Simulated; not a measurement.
# Guessed and relaxed cells of TaO

The guess for TaO is a distorted database cell: TaO type (Fm-3m) distorted into a subgroup (Pmm2, No. 25) (largest shift (Å) 0.21).

POSCAR.start

```
Ta O
1.0
     3.08623    0.00000    0.00000
     0.00000    4.32037    0.00000
     0.00000    0.00000    3.23929
Ta O
2 2
Direct
  0.00000 0.00000 0.06427
  0.50000 0.50000 0.52746
  0.00000 0.50000 0.93284
  0.50000 0.00000 0.47543
```

Method: DFT PBE, scalar-relativistic, plane waves, PAW. Cutoff 420 eV, Gaussian smearing, Γ-centred meshes. Cell and atoms relax first on a coarse mesh and then on a finer one. In between, the cell is made exact in the group found at 0.06 Å. In metals the finer mesh still leaves noise of several meV/atom or more. The steps can't lower the symmetry of their start. No spin polarisation in the relaxation; trial moments died out in a coarse test.

POSCAR.end

```
Ta O
1.0
     3.15787    0.00000    0.00000
     0.00000    3.51204    0.00000
     0.00000    0.00000    4.68350
Ta O
2 2
Direct
  0.00000 0.00000 0.77619
  0.50000 0.50000 0.22381
  0.00000 0.50000 0.54132
  0.50000 0.00000 0.45868
```

The symmetry goes from Pmm2 (No. 25) to Pmmn (No. 59). The volume per atom grows by 20.3 %, from 10.8 to 13.0 Å³. The shortest distance goes from 2.03 Å (Ta–O) to 2.07 Å (Ta–O). The energy falls by about 0.79 eV/atom (the start's value is from the coarse mesh). The end is written in a standard setting, so origin, axes and order of atoms can differ from the start's.

For TaO, the volume per atom is 12.99 Å³ and the density is 12.59 g/cm³. The formation energy is −1.56 eV/atom and the gap on the 14×14×10 mesh of the 4-atom cell is 0 eV (a metal).

The zero of energy is the elements' standard structures at the same level (O₂ as a molecule); no fitted shifts are applied. It lies below the elements, which doesn't yet make it stable against other compounds or structures.

The last run used Gaussian smearing of 0.10 eV. Spin–orbit coupling, which can matter for Ta, is left out. Symmetry constrained the relaxation, so the result can be a saddle point. In all, the 4 runs took 5.6 min on 1 thread of Intel(R) Xeon(R) Processor @ 2.70GHz, on a shared host.
